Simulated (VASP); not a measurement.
**VASP 6.6.1 run: CsI**

INCAR

```
NSW = 0
NBANDS = 15
LCHARG = .FALSE.
ENCUT = 520
LASPH = .TRUE.
NELM = 120
ISMEAR = 0
LREAL = .FALSE.
PREC = Accurate
ISPIN = 2
ISIF = 2
LWAVE = .FALSE.
GGA = PE
MAGMOM = 2 2
EDIFF = 1E-7
SIGMA = 0.1
IBRION = -1
```

KPOINTS

```
KPOINTS created by Atomic Simulation Environment
0
Gamma
6 6 6
0 0 0
```

POSCAR

```
Cs I
 1.0000000000000000
     0.0000000000000000    3.8932108014808100    3.8932108014808100
     3.8932108014808100   -0.0000000000000000    3.8932108014808100
     3.8932108014808100    3.8932108014808100   -0.0000000000000000
 Cs  I
   1   1
Cartesian
 -0.0000000000000000 -0.0000000000000000 -0.0000000000000000
  3.8932108014808100  3.8932108014808100  3.8932108014808100
```

The recommended PBE PAW datasets give the neutral cell 16 valence electrons.

Command

```
mpirun -np 1 vasp_std
```

Problem. How does this run end, and what does it give?

Solution. It converged. Results: pressure 0.3 GPa; magnetic moment of the cell 0.00 μB.

OSZICAR

```
N       E                     dE             d eps       ncg     rms          rms(c)
DAV:   1     0.890312902752E+02    0.89031E+02   -0.60690E+03   960   0.859E+02
DAV:   2     0.361966219373E+01   -0.85412E+02   -0.77851E+02  1425   0.135E+02
DAV:   3    -0.434134638042E+01   -0.79610E+01   -0.79257E+01  1268   0.466E+01
DAV:   4    -0.446602020145E+01   -0.12467E+00   -0.12466E+00  1200   0.704E+00
DAV:   5    -0.446732252446E+01   -0.13023E-02   -0.13023E-02  1298   0.723E-01    0.710E+00
DAV:   6    -0.544101353169E+01   -0.97369E+00   -0.59460E-01  1079   0.436E+00    0.252E+00
DAV:   7    -0.548734220161E+01   -0.46329E-01   -0.14325E-01   981   0.215E+00    0.148E+00
DAV:   8    -0.549103652515E+01   -0.36943E-02   -0.15983E-02  1268   0.631E-01    0.842E-01
DAV:   9    -0.549973761711E+01   -0.87011E-02   -0.12816E-02  1002   0.565E-01    0.302E-01
DAV:  10    -0.550351500001E+01   -0.37774E-02   -0.24529E-03  1058   0.307E-01    0.121E-01
DAV:  11    -0.550441127389E+01   -0.89627E-03   -0.43119E-04  1044   0.133E-01    0.602E-02
DAV:  12    -0.550472753268E+01   -0.31626E-03   -0.17212E-04   988   0.838E-02    0.427E-02
DAV:  13    -0.550484039921E+01   -0.11287E-03   -0.12214E-04  1002   0.671E-02    0.733E-03
DAV:  14    -0.550484757041E+01   -0.71712E-05   -0.95444E-06  1184   0.236E-02    0.265E-03
DAV:  15    -0.550484901708E+01   -0.14467E-05   -0.10969E-06   994   0.757E-03    0.141E-03
DAV:  16    -0.550484962553E+01   -0.60845E-06   -0.61885E-07   993   0.533E-03    0.541E-04
DAV:  17    -0.550484969565E+01   -0.70122E-07   -0.62581E-08  1014   0.188E-03
   1 F= -.55048497E+01 E0= -.55048497E+01  d E =-.574805E-12  mag=     0.0000
```

Standard output (part)

```
POSCAR found type information on POSCAR CsI
 POSCAR found :  2 types and       2 ions
 LDA part: xc-table for (Slater+PW92), standard interpolation
 POSCAR, INCAR and KPOINTS ok, starting setup
 WAVECAR not read
 entering main loop
```

On sound settings PBE gives a gap of 3.91 eV on its mesh and a pressure of 0.3 GPa for the intended cell.

Run time: the VASP run behind this (2 atoms in its input) needed 69 s of wall time on one MPI rank of Intel Xeon Platinum 8488C. The host was shared, so the time is rough.
